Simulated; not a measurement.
All numbers below come from DFT PBE, scalar-relativistic, plane waves, PAW. Each cell gets a short relaxation within its symmetry: 420 eV, a coarse mesh through Γ, smearing of 0.2 eV, at most 16 steps to 0.08 eV/Å and 0.8 GPa. No spin polarisation. Energies are free energies per atom, good to about 0.1 eV/atom between metallic cells, end volumes are rough, and groups of ends are read at 0.1 Å.

Two trial cells of Cd4Se3, not yet relaxed:

A.

```
Cd Se
1.0
     3.21987    1.85899    5.75107
    -3.21987    1.85899    5.75107
     0.00000   -3.71798    5.75107
Cd Se
4 3
Direct
  0.00000 0.00000 0.50000
  0.50000 0.00000 0.00000
  0.00000 0.50000 0.00000
  0.00000 0.00000 0.00000
  0.50000 0.50000 0.50000
  0.28440 0.28440 0.28440
  0.71560 0.71560 0.71560
```

B.

```
Cd Se
1.0
     3.95109   -5.48873    0.00000
     3.95109    5.48873    0.00000
     0.00000    0.00000    3.95162
Cd Se
4 3
Direct
  0.25312 0.25312 0.50000
  0.74688 0.74688 0.50000
  0.73992 0.26008 0.00000
  0.26008 0.73992 0.00000
  0.50000 0.00000 0.50000
  0.00000 0.50000 0.50000
  0.00000 0.00000 0.00000
```

**Question.** Does the order of the two change on relaxation?

**Answer.** As given, B is lower by 0.18 eV/atom. Relaxed, B is lower by 0.17 eV/atom, so the order holds. A goes from R-3m at 29.5 Å³/atom to R-3m at 25.0 Å³/atom and gains 0.07 eV/atom. B goes from Cmmm at 24.5 Å³/atom to Cmmm at 26.3 Å³/atom and gains 0.06 eV/atom. The closest pair in A goes from Cd–Se at 2.75 Å to Cd–Se at 2.72 Å. The closest pair in B goes from Cd–Se at 2.74 Å to Cd–Se at 2.70 Å. At the end: counting Se atoms around Cd (those within 1.25 times the shortest such distance or 1.15 times the sum of covalent radii; a plus sign parts nearer from farther groups; the shortest distance is added where it is long for a bond; a slash parts the counts of unlike sites), A has Cd 2+2/6+8 from 3.7 Å and B has Cd 4/5.

Run times: of two of the runs behind this (PBE cell relaxation; inputs of 7 atoms), the shorter took 22 s of wall time and the longer 61 s, on one thread of Intel Xeon 6975P-C (Granite Rapids). Launch command: `dft run input.yaml --threads 1 --pin off --max-ram 2560MiB --backend cpu --events-out ev --progress --plain --runs-dir out`. The hosts were shared, and the program was a development build.
